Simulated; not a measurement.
Pressure against volume in ZrH4

The cell was found from a structure generator's guess, not taken from experiment.

All numbers below come from an electronic-structure code, DFT PBE, scalar-relativistic, plane waves, PAW. Cutoff 420 eV, Γ-centred 8×10×6 mesh (10-atom cell), Gaussian smearing of 0.10 eV, no spin polarisation.

```cif
data_structure
_symmetry_space_group_name_H-M 'P 1'
_symmetry_Int_Tables_number 1
_cell_length_a 5.8894
_cell_length_b 5.8894
_cell_length_c 3.4448
_cell_angle_alpha 90.000
_cell_angle_beta 90.000
_cell_angle_gamma 141.539
_cell_volume 74.32
loop_
_atom_site_label
_atom_site_type_symbol
_atom_site_fract_x
_atom_site_fract_y
_atom_site_fract_z
_atom_site_occupancy
Zr1 Zr 0.64374 0.35626 0.75000 1
Zr2 Zr 0.35626 0.64374 0.25000 1
H1 H 0.08968 0.91032 0.75000 1
H2 H 0.45651 0.54349 0.75000 1
H3 H 0.44434 0.04998 0.25000 1
H4 H 0.95002 0.55566 0.25000 1
H5 H 0.04998 0.44434 0.75000 1
H6 H 0.55566 0.95002 0.75000 1
H7 H 0.54349 0.45651 0.25000 1
H8 H 0.91032 0.08968 0.25000 1
```

The cell was set to several volumes, with shape and atoms relaxed at each where symmetry leaves them free. Pressure is positive in compression, and energies count from the lowest row. No row has a gap on its mesh.

| row | V (Å³/atom) | P (GPa) | ΔE (meV/atom) |
| --- | --- | --- | --- |
| 1 | 6.540 | 16.39 | 41.4 |
| 2 | 6.763 | ? | ? |
| 3 | 6.986 | 7.09 | 9.4 |
| 4 | 7.209 | 3.31 | 2.2 |
| 5 | 7.432 | -0.01 | 0.0 |
| 6 | 7.655 | -2.85 | 2.0 |
| 7 | 7.878 | -5.33 | 7.8 |
| 8 | 8.175 | -8.07 | 20.3 |

Question: Find B = −V·ΔP/ΔV from rows 4 and 6 and from rows 1 and 3, and from the two its slope B′ and its value B0 at zero pressure.

Answer: Rows 4 and 6 give −(7.209 + 7.655)/2 × (-2.85 − (3.31))/(7.655 − 7.209) = 102.6 GPa at a mean pressure of 0.23 GPa. Rows 1 and 3 give −(6.540 + 6.986)/2 × (7.09 − (16.39))/(6.986 − 6.540) = 141.0 GPa at a mean pressure of 11.74 GPa. So B′ = (141.0 − 102.6)/(11.74 − (0.23)) = 3.34 and B0 = 102.6 − 3.34 × (0.23) = 101.8 GPa. A third-order Birch–Murnaghan fit to all the energies gives B0 = 101.6 GPa and B′ = 3.7.

Question: Estimate the pressure and energy of row 2.

Answer: From row 5, V0 = 7.432 × (1 + (-0.01)/101.8) = 7.431 Å³/atom. Murnaghan's form P = (B0/B′)·[(V0/V)^B′ − 1] gives (101.8/3.34) × [(7.431/6.763)^3.34 − 1] = 11.27 GPa; the computed pressure is 11.42 GPa, so the estimate is off by -0.15 GPa. The work of compression from row 3, with the mean of the two pressures, gives ΔE = 9.4 + (11.27 + 7.09)/2 × (6.986 − 6.763)/160.2 × 1000 = 22.2 meV/atom (1 eV/Å³ = 160.2 GPa); the computed value is 22.2 meV/atom.

The end has P2_1/m (No. 11) at a tolerance of 0.01 Å; the cell shown is made exact in the group found at 0.05 Å. All volumes keep the k mesh of the relaxed cell. A later test with randomly moved atoms ended 2 meV/atom lower, in Cmc2_1 at a loose tolerance, which is no clear verdict on its stability.

Run times: 9 of the runs behind this (inputs of 10 atoms; 1 unconverged or failed) lasted 7.2 to 23 s of wall time each (median 16 s), on one thread of AMD EPYC 9R45 (Zen 5). Of these: PBE fixed-volume relaxation (7 runs), 15 to 23 s each; PBE cell relaxation, 20 s. Launch command: `dft run input.yaml --threads 1 --pin off --max-ram 2560MiB --backend cpu --events-out ev --progress --plain --runs-dir out`. The times give a sense of scale, and aren't a controlled comparison. The hosts were shared with other jobs. The program was a development build.
